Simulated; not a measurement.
The numbers come from plane-wave PAW DFT: a composed functional ({exchange: {b88: 0.4, pbe: 0.6}, correlation: pbe}), no spin polarisation, 420 eV, 4×4×4 (shifted by 0.5, 0, 0 steps) k points, gaussian occupations (width 0.0154 eV). Nothing was relaxed.

Computed maps in the lattice plane spanned by b (left to right, 5.47 Å, 17 points from zero) and c (bottom to top, 5.46 Å, 17 points from zero), 58° apart, at height 0.234 along a. The fields are smooth PAW ones with compensation charges, not the true ones near nuclei.

Valence density. Digits on a logarithmic scale: 0 up to 0.03 e/Å³, each further digit a factor of 1.6, 9 from 1.3 e/Å³ up:
```
56787643245776555
56899964346899765
56899996446999975
55799998556999996
54579999655799997
54457998655679998
65445676555556787
67754444445554556
79997533456665445
79999743357987545
79999974368999754
58999996358999974
46999997446999985
44699997434799996
43457876423468986
44444554323346666
55555433234455555
```

ELF. Ten even steps from '0' (0.03) to '9' (0.88):
```
13799620026874100
14899972027999610
03885796016987861
11795388203873685
20389789401596687
30048998411169998
10002676200115885
14630021000001231
59998100014431000
89889920058986201
79505980069989820
29800894049846970
06985898017963894
00699998103898896
10038997100268885
10000232000012442
02552000003310111
```

Task: The cell is Sr2NiMoO6. Which atoms lie within 0.2 Å of this plane, and where (fractions of b and c)?

Result: Sr at (0.20, 0.31), O at (0.74, 0.27), O at (0.77, 0.75), O at (0.27, 0.78). The whole cell:
```
Mo Sr O Ni
1.0
    -0.12593    4.08249    4.07828
     3.87868    0.09240    3.85994
     3.86594    3.85142    0.10514
Mo Sr O Ni
1 2 6 1
Direct
  0.98872 0.99512 0.03449
  0.23390 0.19849 0.31215
  0.74049 0.75116 0.76020
  0.74066 0.27481 0.24822
  0.23157 0.73688 0.26893
  0.25512 0.76726 0.74561
  0.71466 0.26166 0.77503
  0.23841 0.27077 0.77513
  0.74543 0.76024 0.21649
  0.46267 0.52194 0.54544
```

Origin: a cell with some sites substituted, so it need not be a known compound. Caveats: no spin polarisation, so a magnetic state may lie lower; the k mesh is coarse if the cell is a metal; atoms or cell far from equilibrium.

The run behind this (10 atoms in its input) needed 2.1 min of wall time on one thread (processor not recorded). The program was a development build.
